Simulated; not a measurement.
**ScC in the rocksalt structure**

Method: PBE, scalar-relativistic; no spin polarisation; PAW, 420 eV, 12×12×12 k-mesh, Gaussian smearing of 0.05 eV; PAW files: the program's generated set soft_2.

```xyz
2
Lattice="0.0000 2.3404 2.3404 2.3404 0.0000 2.3404 2.3404 2.3404 0.0000" Properties=species:S:1:pos:R:3 pbc="T T T"
Sc    2.3404    2.3404    2.3404
C     0.0000    0.0000    0.0000
```

The structure was built from a prototype; whether the compound forms in it isn't claimed.

Cell and atoms are those of this level's equilibrium.

The cell has space group Fm-3m (read at 0.01 Å). In it the stress is 0.01, 0.01, 0.01, 0.00, 0.00, 0.00 GPa and the largest force component 0.000 eV/Å. Each change below starts from this cell, without further relaxation. Stress is in GPa, positive in compression, in the order xx, yy, zz, yz, xz, xy; energies are counted from the cell above and are free energies with the smearing's entropy, which match forces and stress in a metal.

One atom was moved along a Cartesian axis, and these forces appeared. Which atom, and about how far?
```tsv
atom	Fx (eV/Å)	Fy	Fz
Sc1	0.000	0.136	0.000
C2	0.000	-0.136	0.000
```

Atom 2 (C) is moved by 0.02 Å along y; the energy changes by 1.4 meV per cell. Moving the other atom the opposite way is the same thing.

One atom was moved along a Cartesian axis, and these forces appeared. Which atom, and about how far?
```tsv
atom	Fx (eV/Å)	Fy	Fz
Sc1	-0.721	0.000	0.000
C2	0.721	0.000	0.000
```

Atom 1 (Sc) is moved by 0.12 Å along x; the energy changes by 43.4 meV per cell. Moving the other atom the opposite way is the same thing.

What stress follows from an engineering strain of -2 % in zz, atoms carried along?

1.77, 1.77, 6.48, 0.00, 0.00, 0.00 GPa; the energy changes by 10.1 meV per cell.
The change of the stress over the strain gives a clamped-atom stiffness of about 324 GPa for this component, a secant value that lies under the elastic constant in tension and over it in compression, by several per cent for each per cent of strain.
In a harmonic crystal the energy would rise by V(½Cε² − σ₀ε), with σ₀ the stress of the unstrained cell, = 10.4 meV, close to the run's value; the rest has the sign of the anharmonic part, which a secant stiffness overstates.

What stress follows from an engineering strain of 3 % in xz, atoms carried along?

-0.04, 0.13, -0.04, 0.00, -1.71, 0.00 GPa; the energy changes by 4.2 meV per cell.
The change of the stress over the strain gives a clamped-atom stiffness of about 57 GPa for this component.
In a harmonic crystal the energy would rise by V(½Cε² − σ₀ε), with σ₀ the stress of the unstrained cell, = 4.1 meV, which matches.

All atoms and the cell are disturbed at random:
```
CELL_PARAMETERS angstrom
0.01471 2.29437 2.33671
2.36856 -0.01577 2.36719
2.34044 2.29673 0.01235
ATOMIC_POSITIONS crystal
Sc 0.48959 0.50112 0.51508
C 0.01041 0.99888 0.98492
```
Give the energy change, the stress and the forces.

32.0 meV per cell; stress 1.11, 4.69, 0.72, 0.44, -0.87, 0.12 GPa.
```tsv
atom	Fx (eV/Å)	Fy	Fz
Sc1	-0.434	-0.154	0.256
C2	0.434	0.154	-0.256
```

All atoms and the cell are disturbed at random:
```xyz
2
Lattice="-0.0254 2.3710 2.3823 2.3010 -0.0039 2.3608 2.3071 2.3556 -0.0100" Properties=species:S:1:pos:R:3 pbc="T T T"
Sc    2.2737    2.3520    2.3684
C     0.0177    0.0093   -0.0018
```
Give the energy change, the stress and the forces.

15.6 meV per cell; stress 1.07, -3.21, -4.19, -0.32, 0.76, 0.41 GPa.
```tsv
atom	Fx (eV/Å)	Fy	Fz
Sc1	0.252	0.106	-0.021
C2	-0.252	-0.106	0.021
```

The cell is a metal with an odd number of electrons, and spin polarisation wasn't tried.

Cost: 7 timed runs behind this (PBE single point; inputs of 2 atoms) needed 1.2 to 9.6 s of wall time each (median 2.4 s), on 2 threads of Intel Xeon Platinum 8488C (Sapphire Rapids). Launch command: `dft run input.yaml --threads 2 --pin off --max-ram 2662MiB --backend cpu --events-out ev --progress --plain --runs-dir out`. The hosts were shared with other jobs. The program was a development build.
